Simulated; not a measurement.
## GaSe4 (P-3m1) at 2 levels of theory

One geometry, relaxed with PBE; plane waves with PAW potentials, scalar-relativistic. No spin polarisation. Gaps are the least over mesh and band path; pressure is positive in compression.

```xyz
10
Lattice="3.7893 0.0000 0.0000 -1.8947 3.2817 0.0000 0.0000 0.0000 21.9733" Properties=species:S:1:pos:R:3 pbc="T T T"
Ga    0.0000    0.0000    1.2307
Ga    0.0000    0.0000   20.7426
Se    0.0000    2.1878    2.4122
Se    1.8947    1.0939   19.5610
Se    0.0000    2.1878   15.7126
Se    0.0000    0.0000   14.1615
Se    0.0000    0.0000    7.8118
Se    0.0000    2.1878    9.3659
Se    1.8947    1.0939   12.6074
Se    1.8947    1.0939    6.2606
```

| level | cutoff (eV) | k mesh | gap (eV) | pressure (GPa) |
| --- | --- | --- | --- | --- |
| PBE | 420 | 12×12×2 | 0.41 | 0.0 |

Task: What comes out on the same cell with r2SCAN?

Result:
```
 level  cutoff (eV)   k mesh  gap (eV)  pressure (GPa)
r2SCAN          500  12×12×2      0.56            -1.5
```

The cell holds layers, chains or molecules and no dispersion correction was added, so their binding is poorly described.

The structure comes from a proposed guess; another structure or a mixture of phases may lie lower.

Wall times with 10 atoms in the input, where recorded: PBE cell relaxation (2 runs), 41 s to 2.1 min each; PBE single point, 7.7 min; r2SCAN single point, 12 min. They ran on one thread of Intel Xeon at 2.7 GHz. Each time covers all that its run computed. The hosts were shared with other jobs. The program was a development build.
